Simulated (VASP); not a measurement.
# ZnO (Cmmm) in VASP: reference runs, part 2 of 2

VASP 6.6.1. Earlier steps stand in the parts before.

## (3) Single point, PBE (atoms moved at random, drawn with an rms of 0.05 Å)

File INCAR:

```
  PREC = Accurate
  ENCUT = 520
  EDIFF = 1E-7
  ISMEAR = -1
  SIGMA = 0.05
  LREAL = False
  LASPH = True
  NELM = 60
  ALGO = Normal
  ISIF = 2
  LWAVE = False
  LCHARG = False
  GGA = PE
  NBANDS = 16
```

File KPOINTS:

```
regular mesh
0
Gamma
  10 10 9
```

File POSCAR:

```
ZnO
1.0
    1.4332300000     -3.5270800000      0.0000000000
    1.4332300000      3.5270800000      0.0000000000
    0.0000000000      0.0000000000      2.8384900000
Zn O
1 1
Direct
    0.0098220000      0.0189130000     -0.0059280000
    0.4965610000      0.4990530000      0.5074710000
```

Potentials or basis: VASP PAW PBE potentials, release 64 (Zn, O).

Launch:

```console
$ cat potpaw_PBE.64/Zn/POTCAR potpaw_PBE.64/O/POTCAR > POTCAR
$ mpirun -np 1 vasp_std > vasp.out
```

OUTCAR:

```text
PREC = Accurate
   ENCUT = 520
   EDIFF = 1E-7
   ISMEAR = -1
   LREAL = False
   LASPH = True
   NELM = 60
   ISIF = 2
   GGA = PE

 ion  position               nearest neighbor table
   1  0.010  0.019  0.994-   2 1.96   2 2.01   2 2.03   2 2.08
   2  0.497  0.499  0.507-   1 1.96   1 2.01   1 2.03   1 2.08

  LATTYP: Found a base centered orthorhombic cell.
 ALAT       =     2.8664600000
 B/A-ratio  =     2.4609309043
 C/A-ratio  =     0.9902423198

  Lattice vectors:

 A1 = (   1.4332300000,  -3.5270800000,   0.0000000000)
 A2 = (   1.4332300000,   3.5270800000,   0.0000000000)
 A3 = (   0.0000000000,   0.0000000000,   2.8384900000)

Analysis of symmetry for initial positions (statically):
=====================================================================
 Subroutine PRICEL returns:
 Original cell was already a primitive cell.

 Routine SETGRP: Setting up the symmetry group for a
 base centered orthorhombic supercell.

 Subroutine GETGRP returns: Found  1 space group operations
 (whereof  1 operations were pure point group operations)
 out of a pool of  8 trial point group operations.

The static configuration has the point symmetry C_1 .

Analysis of symmetry for dynamics (positions and initial velocities):
=====================================================================
 Subroutine PRICEL returns:
 Original cell was already a primitive cell.

 Routine SETGRP: Setting up the symmetry group for a
 base centered orthorhombic supercell.

 Subroutine GETGRP returns: Found  1 space group operations
 (whereof  1 operations were pure point group operations)
 out of a pool of  8 trial point group operations.

The dynamic configuration has the point symmetry C_1 .

 Subroutine INISYM returns: Found  1 space group operations
 (whereof  1 operations are pure point group operations),
 and found     1 'primitive' translations

----------------------------------------------------------------------------------------

                                     Primitive cell

  volume of cell :      28.6978

  direct lattice vectors                    reciprocal lattice vectors
     1.433230000 -3.527080000  0.000000000     0.348862360 -0.141760323  0.000000000
     1.433230000  3.527080000  0.000000000     0.348862360  0.141760323  0.000000000
     0.000000000  0.000000000  2.838490000     0.000000000  0.000000000  0.352299990

  length of vectors
     3.807156624  3.807156624  2.838490000     0.376564650  0.376564650  0.352299990

  position of ions in fractional coordinates (direct lattice)
     0.009822000  0.018913000  0.994072000
     0.496561000  0.499053000  0.507471000

  ion indices of the primitive-cell ions
   primitive index   ion index
                 1           1
                 2           2

----------------------------------------------------------------------------------------

 KPOINTS: regular mesh

Automatic generation of k-mesh.
 Grid dimensions read from file:
 generate k-points for:   10   10    9

 Generating k-lattice:

  Cartesian coordinates                     Fractional coordinates (reciprocal lattice)
     0.034886236 -0.014176032  0.000000000     0.100000000  0.000000000  0.000000000
     0.034886236  0.014176032  0.000000000     0.000000000  0.100000000  0.000000000
     0.000000000  0.000000000  0.039144443     0.000000000  0.000000000  0.111111111

  Length of vectors
     0.037656465  0.037656465  0.039144443

  Shift w.r.t. Gamma in fractional coordinates (k-lattice)
     0.000000000  0.000000000  0.000000000

 Subroutine IBZKPT returns following result:
 ===========================================

 Found    452 irreducible k-points:

 Following reciprocal coordinates:
            Coordinates               Weight
  0.000000  0.000000  0.000000      1.000000
  0.100000 -0.000000  0.000000      2.000000
 -0.000000  0.100000  0.000000      2.000000
  0.200000 -0.000000  0.000000      2.000000
 -0.000000  0.200000  0.000000      2.000000
  0.300000 -0.000000  0.000000      2.000000
[... 16 lines left out ...]
 -0.300000  0.100000  0.000000      2.000000
  0.100000 -0.300000  0.000000      2.000000
 [... further k-points ...]
   k-points           NKPTS =    452   k-points in BZ     NKDIM =    452   number of bands    NBANDS=     16
   number of dos      NEDOS =    301   number of ions     NIONS =      2
   total plane-waves  NPLWV =  18816
   dimension x,y,z NGX =    28 NGY =   28 NGZ =   24
   dimension x,y,z NGXF=    56 NGYF=   56 NGZF=   48
   ions per type =               1   1
   NGX,Y,Z   is equivalent  to a cutoff of  12.23, 12.23, 14.06 a.u.
   NGXF,Y,Z  is equivalent  to a cutoff of  24.45, 24.45, 28.11 a.u.
 SYSTEM =  unknown system
   PREC   = accura    normal or accurate (medium, high low for compatibility)
   ISTART =      0    job   : 0-new  1-cont  2-samecut
   ICHARG =      2    charge: 1-file 2-atom 10-const
   ISPIN  =      1    spin polarized calculation?
   LNONCOLLINEAR =      F non collinear calculations
   LSORBIT =      F    spin-orbit coupling
   LASPH  =      T    aspherical Exc in radial PAW
   ENCUT  =  520.0 eV  38.22 Ry    6.18 a.u.   7.08  7.08  5.28*2*pi/ulx,y,z
   NELM   =     60;   NELMIN=  2; NELMDL= -5     # of ELM steps
   EDIFF  = 0.1E-06   stopping-criterion for ELM
   LREAL  =      F    real-space projection
   EDIFFG = 0.1E-05   stopping-criterion for IOM
   NSW    =      0    number of steps for IOM
   IBRION =     -1    ionic relax: 0-MD 1-quasi-New 2-CG
   NFREE  =      0    steps in history (QN), initial steepest desc. (CG)
   ISIF   =      2    stress and relaxation
   ISYM   =      2    0-nonsym 1-usesym 2-fastsym
   POTIM  = 0.5000    time-step for ionic-motion
   TEBEG  =    0.0;   TEEND  =   0.0 temperature during run
   PSTRESS=    0.0 pullay stress
   NELECT =      18.0000    total number of electrons
   NUPDOWN=      -1.0000    fix difference up-down
   EMIN   =  10.00;   EMAX   =-10.00  energy-range for DOS
   EFERMI =   0.00;   METHOD = LEGACY
   ISMEAR =    -1;   SIGMA  =   0.05  broadening in eV -4-tet -1-fermi 0-gaus
   EFERMI_NEDOS =   21; number of points for ismear=-14 and -15
   IALGO  =     38    algorithm
   IMIX   =      4    mixing-type and parameters
     AMIX     =   0.40;   BMIX     =  1.00
     AMIX_MAG =   1.60;   BMIX_MAG =  1.00
  volume/ion in A,a.u.               =      14.35        96.83
  Fermi-wavevector in a.u.,A,eV,Ry     =   1.401359  2.648185 26.719226  1.963808
  Thomas-Fermi vector in A             =   2.524228
   LORBIT       =      0    0 simple, 1 ext, 2 COOP (PROOUT), +10 PAW based schemes
   GGA     = PE    functional components
   LHFCALC =     F    Hartree Fock is set to
   AEXX    =    0.0000 exact exchange contribution
   IVDW    =     0    specifies the selected vdW correction
   LEPSILON=     F    determine dielectric tensor
   LRPA    =     F    only Hartree local field effects (RPA)
 non-spin polarized calculation
  energy-cutoff  :      520.00
  volume of cell :       28.70
 maximum number of plane-waves:       786
   NGX = 15   NGY = 15   NGZ = 11

 number of electron      17.9999995 magnetization

 Free energy of the ion-electron system (eV)
  ---------------------------------------------------
  ext. energy  EPLUGINS =         0.00000000
  ---------------------------------------------------
  free energy    TOTEN  =        -8.17259352 eV

  energy without entropy =       -8.17166410  energy(sigma->0) =       -8.17212881

 E-fermi :   1.0286     XC(G=0):  -9.7743

 val. band max:        0.9331361004   @ k =   0.5000  -0.0000   0.0000
 cond. band min:       1.0322743034   @ k =  -0.1000   0.1000   0.0000
 fundamental gap:      0.0991382030
 Fermi energy:         1.0286427470

 k-point     1 :       0.0000    0.0000    0.0000
  band No.  band energies     occupation
      1     -17.6615      2.00000
      2      -5.2093      2.00000
      3      -5.0285      2.00000
      4      -4.7393      2.00000
      5      -4.6930      2.00000
      6      -4.5120      2.00000
[... 8 lines left out ...]
     15      18.8731      0.00000
     16      20.0302      0.00000
[... 419 lines left out ...]
 k-point    24 :       0.1000   -0.3000    0.0000
  band No.  band energies     occupation
      1     -17.3481      2.00000
      2      -5.5486      2.00000
      3      -5.1115      2.00000
      4      -5.0750      2.00000
      5      -4.8545      2.00000
      6      -4.6903      2.00000
[... 8 lines left out ...]
     15      17.4611      0.00000
     16      20.6843      0.00000

 [... further k-points ...]

------------------------ aborting loop because EDIFF is reached ----------------------------------------

  FORCE on cell =-STRESS in cart. coord.  units (eV):
  Direction    XX          YY          ZZ          XY          YZ          ZX
  --------------------------------------------------------------------------------------
  -------------------------------------------------------------------------------------
  Total        0.3421299     -0.0098842      0.3541232     -0.0090572      0.0077674     -0.1186400
  in kB       19.1008631     -0.5518269     19.7704430     -0.5056556      0.4336468     -6.6235853
  external PRESSURE =      12.7731597 kB  Pullay stress =       0.0000000 kB

 VOLUME and BASIS-vectors are now :
 -----------------------------------------------------------------------------
  energy-cutoff  :      520.00
  volume of cell :       28.70
      direct lattice vectors                 reciprocal lattice vectors
     1.433230000 -3.527080000  0.000000000     0.348862360 -0.141760323  0.000000000
     1.433230000  3.527080000  0.000000000     0.348862360  0.141760323  0.000000000
     0.000000000  0.000000000  2.838490000     0.000000000  0.000000000  0.352299990

 POSITION                                       TOTAL-FORCE (eV/Angst)
 -----------------------------------------------------------------------------------
      0.04118      0.03206      2.82166        -0.401140     -0.031876      0.311133
      1.42694      0.00879      1.44045         0.401140      0.031876     -0.311133
 -----------------------------------------------------------------------------------
    total drift:                                0.000164     -0.000171      0.000136

  FREE ENERGIE OF THE ION-ELECTRON SYSTEM (eV)
  ---------------------------------------------------
  free  energy   TOTEN  =        -8.1725935243 eV

  energy  without entropy=       -8.1716640990  energy(sigma->0) =       -8.17212881
```

OSZICAR:

```text
N       E                     dE             d eps       ncg     rms          rms(c)
DAV:   1     0.101946091492E+03    0.10195E+03   -0.94973E+03 14664   0.153E+03
DAV:   2    -0.374691638148E+01   -0.10569E+03   -0.95394E+02 16600   0.291E+02
DAV:   3    -0.101429240897E+02   -0.63960E+01   -0.63699E+01 16696   0.737E+01
DAV:   4    -0.101838465814E+02   -0.40922E-01   -0.40921E-01 17608   0.618E+00
DAV:   5    -0.101840266786E+02   -0.18010E-03   -0.18010E-03 16840   0.361E-01    0.106E+01
DAV:   6    -0.818550841851E+01    0.19985E+01   -0.34337E+00 21032   0.589E+01    0.669E+00
DAV:   7    -0.820437103502E+01   -0.18863E-01   -0.95114E-01 15448   0.124E+01    0.384E+00
DAV:   8    -0.818123717416E+01    0.23134E-01   -0.16116E-01 15344   0.387E+00    0.746E-01
DAV:   9    -0.817198839283E+01    0.92488E-02   -0.20172E-02 21240   0.231E+00    0.156E-01
DAV:  10    -0.817243403257E+01   -0.44564E-03   -0.37679E-03 14816   0.499E-01    0.607E-02
DAV:  11    -0.817258986981E+01   -0.15584E-03   -0.96858E-05 17056   0.856E-02    0.147E-02
DAV:  12    -0.817259416023E+01   -0.42904E-05   -0.76567E-06 17552   0.295E-02    0.103E-02
DAV:  13    -0.817259365510E+01    0.50514E-06   -0.24398E-06 16968   0.195E-02    0.294E-03
DAV:  14    -0.817259353458E+01    0.12052E-06   -0.48391E-07 19096   0.105E-02    0.437E-04
DAV:  15    -0.817259352426E+01    0.10315E-07   -0.51112E-08  9984   0.254E-03
   1 F= -.81725935E+01 E0= -.81721288E+01  d E =-.929425E-03
```

Run time: 85 s. Hardware: 1 thread of Intel Xeon 6975P-C (Granite Rapids), shared host; peak memory 0.31 GiB.

Results:

- Free energy: -8.1726 eV
- Pressure: 1.3 GPa
- Largest force: 0.509 eV/Å
- Band gap on the k mesh: none (metal or under the smearing width)

Forces on the atoms (eV/Å):
```
Zn  -0.401 -0.032  0.311
O    0.401  0.032 -0.311
```
